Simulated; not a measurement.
## LiF: vibrational free energy, entropy and heat capacity

Level of theory: DFT PBE, scalar-relativistic, plane waves, PAW. Cutoff 420 eV, 12×12×12 k-points (Γ-centred), fixed occupations. No spin polarisation. Phonons by linear response, acoustic sum rule imposed.

Equilibrium structure at this level:
```xyz
2
Lattice="0.0000 2.0341 2.0341 2.0341 0.0000 2.0341 2.0341 2.0341 0.0000" Properties=species:S:1:pos:R:3 pbc="T T T"
Li    2.0341    2.0341    2.0341
F     0.0000    0.0000    0.0000
```

The cell has the rock salt type, in a space group that the Crystallography Open Database lists for this formula; it was reached from a generator's guess.

Force constants from linear response on a 4×4×4 q mesh, interpolated to a fine mesh.

(1) How much zero-point energy does an atom carry?

(2) How large are the vibrational entropy and heat capacity at 300 K?

(3) Tabulate them against temperature.

## Answers

(1) 56.7 meV.

(2) S = 2.32 k_B and C_V = 2.49 k_B per atom, 83 % of the Dulong–Petit value.

(3)
```tsv
T (K)	F_vib (meV/atom)	S (k_B/atom)	C_V (k_B/atom)
100	55.9	0.36	0.91
200	48.3	1.40	2.04
300	32.2	2.32	2.49
400	8.8	3.07	2.69
500	-20.4	3.69	2.80
600	-54.5	4.20	2.86
700	-92.6	4.64	2.89
800	-134.4	5.03	2.92
900	-179.2	5.38	2.93
1000	-226.9	5.69	2.95
```

The PBE phonon run behind this took 2 min of wall time on one thread of Arm Neoverse V2, with a peak memory of 0.85 GiB. Launch command: `dft run input.yaml --threads 1 --pin off --max-ram 2560MiB --backend cpu --events-out ev --progress --plain --runs-dir out`. The host was shared, and the program was a development build.
